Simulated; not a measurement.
**LaZn: Hubbard U by linear response, PBE +U (La: self-consistent) (computed with an electronic-structure code, plane waves, PAW)**

Run with:

```bash
dft run input.yaml --threads 4 --pin off --max-ram 6144MiB --backend cpu --events-out ev --progress --plain --runs-dir out
```

input.yaml:

```yaml
crystal:
  lattice:
    - [3.7500005926, 0.0, 0.0]
    - [0.0, 3.7500005926, 0.0]
    - [0.0, 0.0, 3.7500005926]
  atoms:
    - { symbol: La, position: [0.0, 0.0, 0.0] }
    - { symbol: Zn, position: [0.5, 0.5, 0.5] }
basis:
  ecutwfc: 420
  ecutrho_ratio: 4
kpoints:
  mp_grid: { grid: [6, 6, 6] }
hamiltonian:
  xc: pbe
  hubbard:
    sites: [{ species: La, l: f, u_eff: self-consistent }]
    lr: { qmesh: [2, 2, 2], max_cycles: 8 }
scf:
  occupations: { method: gaussian, width: 0.05 }
output:
  forces: true
  stress: true
  eigenvalues: true
  populations: true
  hubbard: { sites: [{ species: La, l: f }] }
  dos: { projected: true, de: 0.02 }
  write_density: true
  write_potential: true
  elf: true
  volumetric_format: npy
```

**Question.** What does this run give?

**Answer.** Hubbard U for La (atom 1) = 2.10 eV from χ0 = -0.0543 and χ = -0.0487 eV⁻¹; gap on the mesh zero (metallic on this mesh); pressure 1.0 GPa.

Output (shortened):

```
La: projections on atomic orbitals take those of the free atom [Kr 4d10] 4f0 5s2 5p6 5d1 6s2, of charge +0.00 (hamiltonian.pseudopotentials.projection_atoms); the dataset's partial waves leave at most 1.9e-5 of an orbital's norm unspanned inside its sphere
Zn: projections on atomic orbitals take those of the free atom [Ar] 3d10 4s2, of charge +0.00 (hamiltonian.pseudopotentials.projection_atoms); the dataset's partial waves leave at most 6.8e-7 of an orbital's norm unspanned inside its sphere
Engine: dft, aarch64-unknown-linux-gnu
davidson cushion auto → on  (block headroom 4 < Hubbard manifold empty extent 7; pin scf.eigensolver.cushion to override)
LR-U cycle 1: input U_eff = [0.000] eV
[…]
LR-U cycle 1: largest |computed − input| of the U and V asked for = 2.8491 eV
LR-U cycle 2: input U_eff = [2.849] eV
LR-U cycle 2: largest |computed − input| of the U and V asked for = 0.9691 eV
LR-U cycle 3: input U_eff = [1.880] eV
LR-U cycle 3: largest |computed − input| of the U and V asked for = 0.2901 eV
LR-U cycle 4: input U_eff = [2.170] eV
LR-U cycle 4: largest |computed − input| of the U and V asked for = 0.0884 eV
LR-U cycle 5: input U_eff = [2.082] eV
LR-U cycle 5: largest |computed − input| of the U and V asked for = 0.0268 eV
LR-U cycle 6: input U_eff = [2.109] eV
[…]
SCF 7 converged in 9 iterations: F = -9569.613084 eV  dr2 = 1.70e-8
SCF converged after 9 iterations
Free energy (F): -9569.613084 eV
Harris-Foulkes:  -9569.613084 eV  (|F-HF|=1.51e-8)
Internal energy: -9569.608713 eV  (E = F + TS)
E sigma→0 (E₀):  -9569.610898 eV
Entropy (-TS):   -0.004371 eV (-2.185 meV/atom)
Fermi energy:    10.781251 eV
--- Forces (eV/Å), atoms counted from 1 ---
  atom   1  La    -0.00000000     0.00000000    -0.00000000
  atom   2  Zn     0.00000000    -0.00000000    -0.00000000
--- Stress (GPa, compression-positive) ---
        1.006840       0.000000       0.000000
        0.000000       1.006840       0.000000
        0.000000       0.000000       1.006840
  P = ⅓ Tr σ = 1.0068 GPa (10.068 kbar)
--- Löwdin populations: 2 sites ---
  site symbol       q [e]
     0     La     11.7106
     1     Zn     11.0235
  spilling = 0.011564 (of n_electrons = 23.000000)
--- Occupation matrices: 1 shell (run DFT+U table (all-electron-ortho-atomic); ε = 2.29e-4) ---
  La0 f_4F: site group Oh (m-3m)
  La0 f_4F -      Tr n = 0.0502  λ = 0.004 0.004 0.004 0.004 0.012 0.012 0.012  [3× z3 0.33 (T1u 1.00) T1u(1.00) | xyz 1.00 (A2u 1.00) A2u(1.00) | 3× z(x2-y2) 0.33 (T2u 1.00) T2u(1.00)]
  Tr n, λ and their labels are of the run-group-symmetrised matrices; stabiliser: 96 of 96 elements of G0×{1,Θ} (closed), max defect 4.3e-17 at τ = 4.9e-5
```

Time: 38 s on 4 threads of Arm Neoverse V1, on a shared host, peak memory 0.41 GiB.

Caveats: U wasn't tested against a finer q mesh; a shell that carries U holds about half an electron or less, so its U is sensitive to the projectors and mainly moves empty levels; filled bands differ between k-points; spin–orbit coupling is left out; stress loosely converged; the cell was built on a prototype listed for this compound, which may not be its ambient form.
